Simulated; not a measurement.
# Energy ranking of Sc₂InSb₃ structures

Method: DFT PBE, scalar-relativistic, plane waves, PAW. All cells share a 420 eV cutoff and Γ-centred k meshes spaced at most about 0.3 Å⁻¹ (about 0.25 or finer for metals, 2π included). No spin polarisation.

Formation energies are uncorrected and refer to the elements' standard structures at the same level.

Temperature and zero-point effects are left out. Only the structures computed here compete, so a lower one can exist. For metals, differences of a few meV/atom aren't resolved. Spin–orbit coupling, which can matter for Sb, is left out.

Invented guesses were relaxed alike, and ends that match in structure were merged. ΔE counts from the first row. Coordination counts Sb atoms around In and Sc (those within 1.25 times the shortest such distance or 1.15 times the sum of covalent radii; a plus sign parts nearer from farther groups; the shortest distance is added where it is long for a bond). The ends were matched against large subsets of the Crystallography Open Database and the Materials Project, so a missing match doesn't prove that a structure is unreported.

| # | reached from | type and space group | atoms | Å³/atom | coordination | ΔE (meV/atom) | gap on mesh (eV) | in databases |
| --- | --- | --- | --- | --- | --- | --- | --- | --- |
| 1 | a cell proposed by chemical analogy | I4/mmm (No. 139) | 6 | 27.2 | Sc 6, In 6 | 0 | 0.00 | no match |
| 2 | a cell proposed by chemical analogy | P3m1 (No. 156) | 6 | 29.0 | Sc 6, In 4 | 19 | 0.00 | no match |
| 3 | a cell proposed by chemical analogy | P-3m1 (No. 164) | 6 | 26.9 | Sc 6, In 6 | 27 | 0.00 | no match |
| 4 | a cell proposed by chemical analogy | Immm (No. 71) | 6 | 27.3 | Sc 6, In 6 | 46 | 0.00 | no match |
| 5 | Zr2CuSb3 type (P-4m2) | P-4m2 (No. 115) | 6 | 25.0 | Sc 7, In 4+4 | 49 | 0.00 | no match |
| 6 | NdAl3Pd2 type (P6/mmm) | P6/mmm (No. 191) | 6 | 27.8 | Sc 6, In 12 from 4.0 Å | 109 | 0.00 | no match |

The lowest: Space group I4/mmm (No. 139), tetragonal, a = 4.183 Å, c = 18.627 Å. Sc is surrounded by 6 Sb at 2.96–3.13 Å; around In lie 4 Sb at 2.96 Å and 2 Sb at 3.21 Å; around Sb on a site of symmetry 4mm lie 5 Sc at 2.96–2.98 Å and 1 In at 3.21 Å; Sb on a site of symmetry 4/mmm is surrounded by 4 In at 2.96 Å and 2 Sc at 3.13 Å. Its energy over the elements is −0.55 eV/atom. It lies below the elements, which doesn't yet make it stable against other compounds or structures. An observed structure of this formula, if there is one, may be missing.

```xyz
6
Lattice="-2.0916 2.0916 9.3133 2.0916 -2.0916 9.3133 2.0916 2.0916 -9.3133" Properties=species:S:1:pos:R:3 pbc="T T T"
Sc    0.0000    0.0000   12.4418
Sc    0.0000    0.0000    6.1848
In    0.0000    0.0000    0.0000
Sb    0.0000    0.0000   15.4171
Sb    0.0000    0.0000    3.2096
Sb    0.0000    0.0000    9.3133
```

The second: Space group P3m1 (No. 156), trigonal, a = 4.315 Å, c = 10.799 Å. Around Sc on its first site lie 6 Sb at 2.94–3.05 Å and 1 In at 3.31 Å; around Sc on its second site lie 6 Sb at 2.90–3.01 Å; In has 1 Sb at 2.76 Å, 3 Sb at 2.93 Å and 1 Sc at 3.31 Å; Sb on its first site has 3 In at 2.93 Å and 3 Sc at 3.05 Å; 2 more sites not described. Counting Sb atoms around In and Sc, the first has Sc 6, In 6 and the second has Sc 6, In 4. Cells relaxed within their symmetry can be saddle points. Some types were kept out of the candidates beforehand, so the set may lack a known form.
